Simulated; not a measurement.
# Li on Co(0001): change of the work function, part 2 of 4

Aim: the work function of Co(0001) at several coverages of Li (fcc site), and the dipole that each adsorbate carries.

Plane-wave DFT, PBE, built-in PAW.

So far, work function, upper face (eV): step 2 (the clean slab) 4.93.

### 3. The covered slab, k-mesh 4×4×1, coverage 0.111 ML

System of this step: Li/Co(0001). The cell holds 37 atoms: 36 Co and 1 Li. Cell: a = 7.530 Å, b = 7.530 Å, c = 26.205 Å, α = 90.0°, β = 90.0°, γ = 60.0°. Vacuum lies along c.

The clean slab as it ended is repeated in the plane and the adsorbate is set on one face; the cell's size fixes the coverage, and the k-mesh shrinks with it to keep the sampling density about even. Adsorbate and upper layers relax, since the dipole depends on the height.

input.yaml

```yaml
crystal:
  lattice:
    - [7.53, 0.0, 0.0]
    - [3.765, 6.5211712905, 0.0]
    - [0.0, 0.0, 26.2046213143]
  atoms:
    - { symbol: Co, position: [0.2222222222, 0.2222222222, 0.3434508704], spin: 1.82 }
    - { symbol: Co, position: [0.0, 0.0, 0.4211322067], spin: 1.76 }
    - { symbol: Co, position: [0.2222222222, 0.2222222222, 0.4991874126], spin: 1.74 }
    - { symbol: Co, position: [0.0, 0.0, 0.5734271412], spin: 1.79 }
    - { symbol: Co, position: [0.2222222222, 0.5555555556, 0.3434508704], spin: 1.82 }
    - { symbol: Co, position: [0.0, 0.3333333333, 0.4211322067], spin: 1.76 }
    - { symbol: Co, position: [0.2222222222, 0.5555555556, 0.4991874126], spin: 1.74 }
    - { symbol: Co, position: [0.0, 0.3333333333, 0.5734271412], spin: 1.79 }
    - { symbol: Co, position: [0.2222222222, 0.8888888889, 0.3434508704], spin: 1.82 }
    - { symbol: Co, position: [0.0, 0.6666666667, 0.4211322067], spin: 1.76 }
    - { symbol: Co, position: [0.2222222222, 0.8888888889, 0.4991874126], spin: 1.74 }
    - { symbol: Co, position: [0.0, 0.6666666667, 0.5734271412], spin: 1.79 }
    - { symbol: Co, position: [0.5555555556, 0.2222222222, 0.3434508704], spin: 1.82 }
    - { symbol: Co, position: [0.3333333333, 0.0, 0.4211322067], spin: 1.76 }
    - { symbol: Co, position: [0.5555555556, 0.2222222222, 0.4991874126], spin: 1.74 }
    - { symbol: Co, position: [0.3333333333, 0.0, 0.5734271412], spin: 1.79 }
    - { symbol: Co, position: [0.5555555556, 0.5555555556, 0.3434508704], spin: 1.82 }
    - { symbol: Co, position: [0.3333333333, 0.3333333333, 0.4211322067], spin: 1.76 }
    - { symbol: Co, position: [0.5555555556, 0.5555555556, 0.4991874126], spin: 1.74 }
    - { symbol: Co, position: [0.3333333333, 0.3333333333, 0.5734271412], spin: 1.79 }
    - { symbol: Co, position: [0.5555555556, 0.8888888889, 0.3434508704], spin: 1.82 }
    - { symbol: Co, position: [0.3333333333, 0.6666666667, 0.4211322067], spin: 1.76 }
    - { symbol: Co, position: [0.5555555556, 0.8888888889, 0.4991874126], spin: 1.74 }
    - { symbol: Co, position: [0.3333333333, 0.6666666667, 0.5734271412], spin: 1.79 }
    - { symbol: Co, position: [0.8888888889, 0.2222222222, 0.3434508704], spin: 1.82 }
    - { symbol: Co, position: [0.6666666667, 0.0, 0.4211322067], spin: 1.76 }
    - { symbol: Co, position: [0.8888888889, 0.2222222222, 0.4991874126], spin: 1.74 }
    - { symbol: Co, position: [0.6666666667, 0.0, 0.5734271412], spin: 1.79 }
    - { symbol: Co, position: [0.8888888889, 0.5555555556, 0.3434508704], spin: 1.82 }
    - { symbol: Co, position: [0.6666666667, 0.3333333333, 0.4211322067], spin: 1.76 }
    - { symbol: Co, position: [0.8888888889, 0.5555555556, 0.4991874126], spin: 1.74 }
    - { symbol: Co, position: [0.6666666667, 0.3333333333, 0.5734271412], spin: 1.79 }
    - { symbol: Co, position: [0.8888888889, 0.8888888889, 0.3434508704], spin: 1.82 }
    - { symbol: Co, position: [0.6666666667, 0.6666666667, 0.4211322067], spin: 1.76 }
    - { symbol: Co, position: [0.8888888889, 0.8888888889, 0.4991874126], spin: 1.74 }
    - { symbol: Co, position: [0.6666666667, 0.6666666667, 0.5734271412], spin: 1.79 }
    - { symbol: Li, position: [0.1111111111, 0.1111111111, 0.6565491296] }
magnetization:
  spin_polarized: true
kpoints:
  mp_grid: { grid: [4, 4, 1] }
hamiltonian:
  xc: pbe
scf:
  occupations: { method: fermi_dirac, width: 0.1 }
  convergence: { dr2_threshold: 1.0e-08 }
efield:
  axis: 3
  dipole_correction: true
  ramp_position: 0.97
  ramp_width: 0.06
relax:
  f_tol: 0.02
  max_steps: 60
  constraints:
    - { sites: [0, 1, 4, 5, 8, 9, 12, 13, 16, 17, 20, 21, 24, 25, 28, 29, 32, 33] }
output:
  write_potential: true
  write_density: true
  volumetric_format: npy
```

Run with:

```console
dft run input.yaml --threads 4 --pin off --max-ram 16384MiB --backend cpu --events-out ev --progress --plain --runs-dir out
```

Numbers of over 12 decimals in the logs are rounded to 6 here.

The program printed:

```text
[...]
Crystal: 37 atoms, lattice volume = 1286.763 Å³
Basis set: ecut = 420 eV, 25227 PW (Γ), exchange–correlation on 108×108×360 points (8 copies of the dense FFT grid, shifted against one another)
Bands: 408, of which v1, the nominal top of the filled ones, is band 308 counted from 1 (307 counted from 0)
Symmetry: 6 space group operations
k-points: 4 of 16 (time reversal used)
[...]
Starting moments: Σ|m| = 63.99 μB on 36 of 37 sites
[...]
SCF iter   1: F=—  HF=-184718.788471 eV  |F-HF|=—  |Δ(HF+E_count)|=         —  Δρ=4.61e-2 (↑1.01e-2 ↓4.61e-2)  dr2=5.35e1  dr2_m=5.30e0  M=62.832 μB ∫|m|=65.015 μB  β_m=1.00  ethr=3.10e-3  p=-0.000 e·Å  D=-8.10e-7 V/Å  ΔV_dip=0.00 eV  dr2_dipole=5.21e-3  V_vac-E_F(+/−)=7.45/7.45 eV  ⟨swp⟩=9.0  Hψ=16295  notcnv=0  defer=338
[...]
SCF iter  16: F=-184734.150306 eV  HF=-184734.150306 eV  |F-HF|=1.05e-9  |Δ(HF+E_count)|=   1.24e-8  Δρ=2.48e-7 (↑1.35e-7 ↓2.48e-7)  dr2=1.03e-9  dr2_m=1.60e-10  M=61.095 μB ∫|m|=67.272 μB  ethr=1.00e-12  p=0.528 e·Å  D=7.42e-2 V/Å  ΔV_dip=-1.95 eV  dr2_dipole=2.21e-12  V_vac-E_F(+/−)=3.02/4.97 eV  ⟨swp⟩=5.9  Hψ=18859  notcnv=0
SCF 1 converged in 16 iterations: F = -184734.150306 eV  dr2 = 1.03e-9
[...]
relax step   1: F+E_penalty+E_count = -184734.15030616 eV  Δ(F+E_penalty+E_count) = +0.000e0 eV  max|allowed force component| = 1.199e-1 eV/Å  Δτ_max = 0.0000 Å  (16 SCF iters, accepted)
[...]
SCF iter  13: F=-184734.157213 eV  HF=-184734.157213 eV  |F-HF|=3.58e-9  |Δ(HF+E_count)|=  9.90e-10  Δρ=3.41e-7 (↑4.72e-8 ↓3.41e-7)  dr2=2.32e-9  dr2_m=3.30e-10  M=61.099 μB ∫|m|=67.273 μB  ethr=1.00e-12  p=0.506 e·Å  D=7.12e-2 V/Å  ΔV_dip=-1.87 eV  dr2_dipole=1.57e-10  V_vac-E_F(+/−)=3.10/4.97 eV  ⟨swp⟩=6.0  Hψ=15638  notcnv=0
SCF 2 converged in 13 iterations: F = -184734.157213 eV  dr2 = 2.32e-9
[...]
relax step   2: F+E_penalty+E_count = -184734.15721329 eV  Δ(F+E_penalty+E_count) = -6.907e-3 eV  max|allowed force component| = 8.353e-2 eV/Å  Δτ_max = 0.0506 Å  (13 SCF iters, accepted)
SCF iter   1: F=—  HF=-184734.161170 eV  |F-HF|=—  |Δ(HF+E_count)|=         —  Δρ=7.46e-4 (↑5.85e-4 ↓7.46e-4)  dr2=3.47e-3  dr2_m=4.59e-3  M=61.103 μB ∫|m|=67.279 μB  β_m=1.00  ethr=4.12e-6  p=0.506 e·Å  D=7.12e-2 V/Å  ΔV_dip=-1.87 eV  dr2_dipole=1.22e-4  V_vac-E_F(+/−)=3.11/4.97 eV  ⟨swp⟩=4.5  Hψ=7131  notcnv=0  defer=404
[...]
SCF iter  12: F=-184734.161358 eV  HF=-184734.161358 eV  |F-HF|=9.31e-10  |Δ(HF+E_count)|=   4.95e-9  Δρ=7.21e-7 (↑1.41e-7 ↓7.21e-7)  dr2=6.89e-9  dr2_m=1.56e-9  M=61.111 μB ∫|m|=67.286 μB  ethr=1.00e-12  p=0.504 e·Å  D=7.08e-2 V/Å  ΔV_dip=-1.86 eV  dr2_dipole=8.01e-11  V_vac-E_F(+/−)=3.11/4.97 eV  ⟨swp⟩=6.2  Hψ=17750  notcnv=0
SCF 3 converged in 12 iterations: F = -184734.161358 eV  dr2 = 6.89e-9
relax step   3: F+E_penalty+E_count = -184734.16135829 eV  Δ(F+E_penalty+E_count) = -4.145e-3 eV  max|allowed force component| = 1.438e-2 eV/Å  Δτ_max = 0.0136 Å  (12 SCF iters, accepted)
NSCF: frozen V_eff on 4 k-points
[...]
SCF converged after 12 iterations
Magnetization: 61.1106 μB (338.0553 up, 276.9447 down)
Absolute magnetization: 67.3046 μB (∫|ρ↑−ρ↓|, with the PAW one-centre terms)
[...]
Per-site moments (μB) at R_I (Å): [(1.819002, 1.030734), (1.752984, 1.030734), (1.732992, 0.999276), (1.713408, 0.997043), (1.818543, 1.030734), (1.752984, 1.030734), (1.741150, 1.002289), (1.713408, 0.997043), (1.819002, 1.030734), (1.755555, 1.030734), (1.732992, 0.999276), (1.798302, 1.002289), (1.818543, 1.030734), (1.752984, 1.030734), (1.741150, 1.002289), (1.713408, 0.997043), (1.818543, 1.030734), (1.756970,  [...]
Free energy (F): -184734.161358 eV
[...]
Internal energy: -184732.952874 eV  (E = F + TS)
E sigma→0 (E₀):  -184733.557116 eV
Entropy (-TS):   -1.208484 eV (-32.662 meV/atom)
Fermi energy:    3.012520 eV
Dipole field:    D = 0.070853 V/Å  (p = 0.503845 e·Å, saw-weighted, corrected)
Work function:   Φ+ = 3.1132 eV   Φ− = 4.9699 eV
[...]
--- Forces (eV/Å), atoms counted from 1 ---
  atom   1  Co     0.00340907     0.00196823     0.50765136
  atom   2  Co    -0.00697166    -0.00402509    -0.51311244
  atom   3  Co     0.00688863     0.00397715    -0.00926043
  atom   4  Co    -0.01245509    -0.00719095    -0.01319338
  atom   5  Co     0.00110450    -0.00063768     0.50748988
  atom   6  Co     0.00000000     0.00805018    -0.51311244
  atom   7  Co     0.00788306    -0.00455129     0.01423765
  atom   8  Co    -0.00000000     0.01438190    -0.01319338
  atom   9  Co     0.00000000    -0.00393646     0.50765136
  atom  10  Co     0.01722126    -0.00994270    -0.50485153
  atom  11  Co     0.00000000    -0.00795431    -0.00926043
  atom  12  Co     0.00719423    -0.00415359     0.00000163
  atom  13  Co     0.00000000     0.00127537     0.50748988
  atom  14  Co     0.00697166    -0.00402509    -0.51311244
  atom  15  Co     0.00000000     0.00910257     0.01423765
  atom  16  Co     0.01245509    -0.00719095    -0.01319338
  atom  17  Co    -0.00110450    -0.00063768     0.50748988
  atom  18  Co     0.01965278     0.01134654    -0.50207395
  atom  19  Co    -0.00788306    -0.00455129     0.01423765
  atom  20  Co    -0.00937518    -0.00541276     0.00089786
  atom  21  Co     0.00161994    -0.00093527     0.50915636
  atom  22  Co     0.00000000    -0.02269308    -0.50207395
  atom  23  Co     0.00192173    -0.00110951    -0.00090873
  atom  24  Co     0.00000000     0.01082553     0.00089786
  atom  25  Co    -0.00340907     0.00196823     0.50765136
  atom  26  Co     0.00000000     0.01988539    -0.50485153
  atom  27  Co    -0.00688863     0.00397715    -0.00926043
  atom  28  Co     0.00000000     0.00830718     0.00000163
  atom  29  Co    -0.00000000     0.00187054     0.50915636
  atom  30  Co    -0.01965278     0.01134654    -0.50207395
  atom  31  Co    -0.00000000     0.00221902    -0.00090873
  atom  32  Co     0.00937518    -0.00541276     0.00089786
  atom  33  Co    -0.00161994    -0.00093527     0.50915636
  atom  34  Co    -0.01722126    -0.00994270    -0.50485153
  atom  35  Co    -0.00192173    -0.00110951    -0.00090873
  atom  36  Co    -0.00719423    -0.00415359     0.00000163
  atom  37  Li     0.00000000     0.00000000     0.01186527
  max |Σ_I F_I| component: 3.19e-5 eV/Å
--- Band table (eV; the first three rows and the last of 8) ---
  k-point 0 ↑: bands = [... 304 lower, 1.8216, 1.8573, 1.8573, 1.8614, 1.8633, 1.8716, 1.8716, 1.8764, ... 96 higher]
  k-point 1 ↑: bands = [... 304 lower, 1.8638, 1.8692, 1.8702, 1.8705, 1.8916, 1.9343, 1.9366, 1.9430, ... 96 higher]
  k-point 2 ↑: bands = [... 304 lower, 1.9119, 1.9291, 1.9359, 1.9374, 1.9406, 1.9464, 1.9512, 1.9542, ... 96 higher]
  k-point 3 ↓: bands = [... 304 lower, 3.8564, 3.8680, 3.8849, 3.9057, 3.9167, 3.9250, 3.9316, 3.9333, ... 96 higher]
--- Relaxed structure (3 steps of the walk, 3 accepted, 0 SCFs on fresh bases) ---
  F+E_penalty+E_count = -184734.16135829 eV   max|allowed force component| = 1.438e-2 eV/Å
  atoms:
    - { symbol: Co, position: [0.222222, 0.222222, 0.343451] }
    - { symbol: Co, position: [1.1111101403313758e-11, 1.1111101403313757e-11, 0.4211322067] }
    - { symbol: Co, position: [0.222513, 0.222513, 0.498961] }
    - { symbol: Co, position: [-0.000375389, -0.000375389, 0.572917] }
    - { symbol: Co, position: [0.222222, 0.555556, 0.343451] }
    - { symbol: Co, position: [1.1111112030448567e-11, 0.333333, 0.4211322067] }
    - { symbol: Co, position: [0.222460, 0.555437, 0.499485] }
    - { symbol: Co, position: [-0.000375389, 0.334084, 0.572917] }
    - { symbol: Co, position: [0.222222, 0.888889, 0.343451] }
    - { symbol: Co, position: [-2.2222224060897133e-11, 0.666667, 0.4211322067] }
    - { symbol: Co, position: [0.222513, 0.888307, 0.498961] }
    - { symbol: Co, position: [-0.000122169, 0.666728, 0.573846] }
    - { symbol: Co, position: [0.555556, 0.222222, 0.343451] }
    - { symbol: Co, position: [0.333333, 1.1111101403313757e-11, 0.4211322067] }
    - { symbol: Co, position: [0.555437, 0.222460, 0.499485] }
    - { symbol: Co, position: [0.334084, -0.000375389, 0.572917] }
    - { symbol: Co, position: [0.555556, 0.555556, 0.343451] }
    - { symbol: Co, position: [0.333333, 0.333333, 0.4211322067] }
    - { symbol: Co, position: [0.555437, 0.555437, 0.499485] }
    - { symbol: Co, position: [0.332402, 0.332402, 0.574092] }
    - { symbol: Co, position: [0.555556, 0.888889, 0.343451] }
    - { symbol: Co, position: [0.333333, 0.666667, 0.4211322067] }
    - { symbol: Co, position: [0.556293, 0.888520, 0.499093] }
    - { symbol: Co, position: [0.332402, 0.668530, 0.574092] }
    - { symbol: Co, position: [0.888889, 0.222222, 0.343451] }
    - { symbol: Co, position: [0.666667, -2.222223468803194e-11, 0.4211322067] }
    - { symbol: Co, position: [0.888307, 0.222513, 0.498961] }
    - { symbol: Co, position: [0.666728, -0.000122169, 0.573846] }
    - { symbol: Co, position: [0.888889, 0.555556, 0.343451] }
    - { symbol: Co, position: [0.666667, 0.333333, 0.4211322067] }
    - { symbol: Co, position: [0.888520, 0.556293, 0.499093] }
    - { symbol: Co, position: [0.668530, 0.332402, 0.574092] }
    - { symbol: Co, position: [0.888889, 0.888889, 0.343451] }
    - { symbol: Co, position: [0.666667, 0.666667, 0.4211322067] }
    - { symbol: Co, position: [0.888520, 0.888520, 0.499093] }
    - { symbol: Co, position: [0.666728, 0.666728, 0.573846] }
    - { symbol: Li, position: [0.111111, 0.111111, 0.654372] }
```

Elapsed: 17 min, on 4 threads of Arm Neoverse V1, shared host; peak memory 10 GiB.

The steps of the relaxation:

```tsv
step	energy less that of the first step (eV)	largest force component (eV/Å)
1	0.0000	0.1199
2	-0.0069	0.0835
3	-0.0111	0.0144
```

Forces are held to the 6 operations that the run works with; a distortion that breaks them can't arise in this run.

The atoms that moved most (Å):

```tsv
atom	dx	dy	dz	length
Li37	0.000	0.000	-0.057	0.057
Co20	-0.011	-0.006	0.017	0.021
Co32	0.011	-0.006	0.017	0.021
Co24	0.000	0.012	0.017	0.021
Co4	-0.004	-0.002	-0.013	0.014
Co16	0.004	-0.002	-0.013	0.014
Co8	0.000	0.005	-0.013	0.014
Co28	0.000	-0.001	0.011	0.011
```

The relaxed structure:

```xyz
37
Lattice="7.5300 0.0000 0.0000 3.7650 6.5212 0.0000 0.0000 0.0000 26.2046" Properties=species:S:1:pos:R:3
Co    2.5100    1.4491    9.0000
Co    0.0000    0.0000   11.0356
Co    2.5133    1.4510   13.0751
Co   -0.0042   -0.0024   15.0131
Co    3.7650    3.6229    9.0000
Co    1.2550    2.1737   11.0356
Co    3.7663    3.6221   13.0888
Co    1.2550    2.1786   15.0131
Co    5.0200    5.7966    9.0000
Co    2.5100    4.3474   11.0356
Co    5.0200    5.7928   13.0751
Co    2.5093    4.3478   15.0374
Co    5.0200    1.4491    9.0000
Co    2.5100    0.0000   11.0356
Co    5.0200    1.4507   13.0888
Co    2.5142   -0.0024   15.0131
Co    6.2750    3.6229    9.0000
Co    3.7650    2.1737   11.0356
Co    6.2737    3.6221   13.0888
Co    3.7545    2.1676   15.0439
Co    7.5300    5.7966    9.0000
Co    5.0200    4.3474   11.0356
Co    7.5342    5.7942   13.0785
Co    5.0200    4.3596   15.0439
Co    7.5300    1.4491    9.0000
Co    5.0200    0.0000   11.0356
Co    7.5267    1.4510   13.0751
Co    5.0200   -0.0008   15.0374
Co    8.7850    3.6229    9.0000
Co    6.2750    2.1737   11.0356
Co    8.7850    3.6277   13.0785
Co    6.2855    2.1676   15.0439
Co   10.0400    5.7966    9.0000
Co    7.5300    4.3474   11.0356
Co   10.0358    5.7942   13.0785
Co    7.5307    4.3478   15.0374
Li    1.2550    0.7246   17.1476
```

This step gave:

```
energy at zero smearing        : -184733.5571 eV
total moment                   : 61.11 μB
work function, upper face      : 3.113 eV
work function, lower face      : 4.970 eV
dipole along the normal        : 0.5038 e·Å
step between the vacuum levels : -1.857 eV
```

Running mean over 2.03561 Å of the planar mean; the ramp of the sawtooth is left out. Electron's electrostatic potential energy less the Fermi level against z:

```tsv
z (Å)	electron's electrostatic potential energy less the Fermi level (eV)
3.5	4.97
4.0	4.97
4.5	4.97
5.0	4.96
5.5	4.95
6.0	4.91
6.5	4.75
7.0	4.19
7.5	1.89
8.0	-3.47
8.5	-8.56
9.0	-10.3
9.5	-10.5
10.0	-10.5
10.5	-10.5
11.0	-10.5
11.5	-10.5
12.0	-10.5
12.5	-10.5
13.0	-10.6
13.5	-11.0
14.0	-11.5
14.5	-11.1
15.0	-10.4
15.5	-8.85
16.0	-4.26
16.5	0.678
17.0	2.65
17.5	2.87
18.0	2.90
18.5	3.02
19.0	3.08
19.5	3.10
20.0	3.11
20.5	3.11
21.0	3.11
21.5	3.11
22.0	3.11
22.5	3.11
23.0	3.11
```

Site moment by element, in μB:

```tsv
element	atoms	mean	spread (r.m.s.)	least	largest
Co	36	1.77	0.04	1.71	1.82
Li	1	-0.02	0.00	-0.02	-0.02
```

The atoms farthest from the mean of their element:

```tsv
atom	x, y, z (Å)	site moment (μB)
Co4	0.00, 0.00, 15.01	1.71
Co8	1.26, 2.18, 15.01	1.71
Co16	2.51, 0.00, 15.01	1.71
Co25	7.53, 1.45, 9.00	1.82
Co9	5.02, 5.80, 9.00	1.82
Co1	2.51, 1.45, 9.00	1.82
Co29	8.79, 3.62, 9.00	1.82
Co33	10.04, 5.80, 9.00	1.82
```

The relaxation took 3 steps and lowered the energy by 0.011 eV; the largest force on the free atoms ends at 0.014 eV/Å.

The covered face has 3.11 eV, -1.81 eV against the clean one; the bare back face has moved by -0.02 eV, a measure of how thin the slab is.

[end of part 2 of 4]

[Logs are printed without paths, hosts, clocks, repeated set-up lines and the standing remarks that a program may print on its own settings, such as how far it seeks lower states.]

[Hosts, paths, dates, database ids (printed as entryN), source tags and the programs' standing remarks are cut or masked in the printed files.]

[Maps of the electrostatic potential energy from the program leave out the sawtooth potential of an applied field or a dipole correction, so their vacuum need not be flat; planar profiles and work functions include it.]
